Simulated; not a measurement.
# Is this PIr result the lowest state?

PIr is taken as a test cell of our own (not relaxed), 4 atoms in the cell.

The calculation used DFT, PBE, PAW (an earlier, harder data set), plane waves, scalar-relativistic.

```yaml
crystal:
  lattice:
    - [3.525084, 0.0, 0.0]
    - [0.0, 3.524182, 0.0]
    - [0.0, 0.0, 4.970774]
  atoms:
    - { symbol: Ir, position: [-0.0037502, 0.00071822, -0.00072014], spin: 3 }
    - { symbol: Ir, position: [0.50264275, 0.49627174, 0.49704244], spin: -3 }
    - { symbol: P, position: [0.50040643, 0.50346715, 0.00171795] }
    - { symbol: P, position: [-0.00067958, 0.00372097, 0.49639856] }
hamiltonian:
  xc: pbe
  pseudopotentials: { kind: paw }
kpoints:
  mp_grid: { grid: [1, 1, 1], shift: [0, 0, 0] }
magnetization:
  spin_polarized: true
scf:
  occupations: { method: fermi_dirac }
  mixing: { algorithm: broyden }
```

Settings in force: cutoff 620 eV, smearing width 0.1 eV; Broyden mixing, default search for lower states.

The run converged after 33 iterations in all: ferromagnetic, site moments Ir1 1.03, Ir2 1.02, P3 0.32, P4 0.27 μB, total 3.50 μB per cell.

One k-point is far from converged for this cell: the case tests the SCF and predicts nothing for the material.

Site moments are taken inside atomic spheres and don't add up to the total.

Question: Has the SCF ended in the lowest solution? If not, by how much is it too high?

Answer: No. A state 1.2 meV/atom (0.005 eV per cell) lower exists in this cell: ferromagnetic, site moments Ir1 1.02, Ir2 1.01, P3 -0.10, P4 0.68 μB, total 3.47 μB per cell. It was reached from: standard search for lower states [Ir1 3.00, Ir2 -3.00 μB]; full search for lower states [Ir1 3.00, Ir2 -3.00 μB]. States within about 5 meV/atom are too close for this mesh, smearing and search to settle their order. Only collinear orders within this cell were tried; the true ground state may need a larger cell. No run without spin polarisation was made.

Timing: 3 timed runs behind this (PBE single point; inputs of 4 atoms) took 6.3 to 33 s of wall time each, on 2 threads (processor not recorded). The program was a development build.
